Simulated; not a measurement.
SnS2 in the CdCl2-type structure, relaxed with r2SCAN+rVV10, was run under altered settings. All numbers are computed, without spin polarisation but where a row says otherwise.

```yaml
crystal:
  lattice:
    - [1.83073, 1.05697, 6.01760]
    - [-1.83073, 1.05697, 6.01760]
    - [0.00000, -2.11394, 6.01760]
  atoms:
    - { symbol: Sn, position: [0.00000, 0.00000, 0.00000] }
    - { symbol: S, position: [0.25234, 0.25234, 0.25234] }
    - { symbol: S, position: [0.74766, 0.74766, 0.74766] }
```

The base run's other keys:
```yaml
kpoints:
  mp_grid: { grid: [4, 4, 4] }
hamiltonian:
  xc: hse06
scf:
  occupations: { method: fixed }
  n_extra_bands: 4
```

It takes 14 iterations with 1371 plane waves at 420 eV and 13 k points, and leaves a mean stress of +0.17 GPa. The gap over this mesh is 2.090 eV. It ran on 4 threads of Arm Neoverse N1 (shared host).

Outcomes, with energy and stress as changes against the base:

| setting | outcome | ΔF (meV/atom) | Δ mean stress (GPa) | gap on the mesh (eV) | iterations | wall time |
| --- | --- | --- | --- | --- | --- | --- |
| hamiltonian.xc: hiss | refused | – | – | – | – | 2.4 s |
| PBE hybrid, exx coeff 0.2, omega 0.5 1/Å | converged | – | +1.5 | 1.529 | 14 | 20 s |
| PBE hybrid, exx coeff 0.75, omega 0.3 1/Å | converged | – | -5.1 | 3.358 | 21 | 25 s |
| PBE hybrid, exx coeff 0.4, omega 0.2078 1/Å | converged | – | -1.8 | 2.632 | 17 | 22 s |
| scf.occupations: gaussian 0.2 | converged | 0.0 | 0.0 | 2.090 | 14 | 20 s |

A dash marks a value that wasn't obtained or can't be compared. Stress is positive in compression. The base took 21 s.

- hamiltonian.xc: hiss. It is rejected at once. Error: inconsistent input (scf.exx.singularity, hamiltonian.xc): left to auto with a screened hybrid — auto would keep the own limit of the kernel of several ranges that all end (none), and with it the interaction's periodic images, which move energies and levels by what the mesh and the cell leave; type `singularity […]
- PBE hybrid, exx coeff 0.2, omega 0.5 1/Å. That is 20 % exact exchange, screened with ω = 0.5 1/Å, against HSE06's 25 % screened at 0.208 1/Å. The mean stress moves by +1.5 GPa and the gap on the mesh by -0.561 eV (to 1.529). Totals of different functionals aren't comparable.
- PBE hybrid, exx coeff 0.75, omega 0.3 1/Å. That is 75 % exact exchange, screened with ω = 0.3 1/Å, against HSE06's 25 % screened at 0.208 1/Å. The mean stress moves by -5.1 GPa and the gap on the mesh by +1.268 eV (to 3.358). Totals of different functionals aren't comparable.
- PBE hybrid, exx coeff 0.4, omega 0.2078 1/Å. That is 40 % exact exchange, screened with ω = 0.2078 1/Å, against HSE06's 25 % screened at 0.208 1/Å. The mean stress moves by -1.8 GPa and the gap on the mesh by +0.542 eV (to 2.632). Totals of different functionals aren't comparable.

Within 1 meV an atom, 0.1 GPa and 0.005 eV of the base stay: scf.occupations: gaussian 0.2.

Spin-orbit coupling is left out, which matters wherever the heavy atoms make up the band edges.

The stress of a hybrid is loosely converged in these runs.

The meshes of the hybrids are coarse, so their gaps aren't converged to the digits shown.
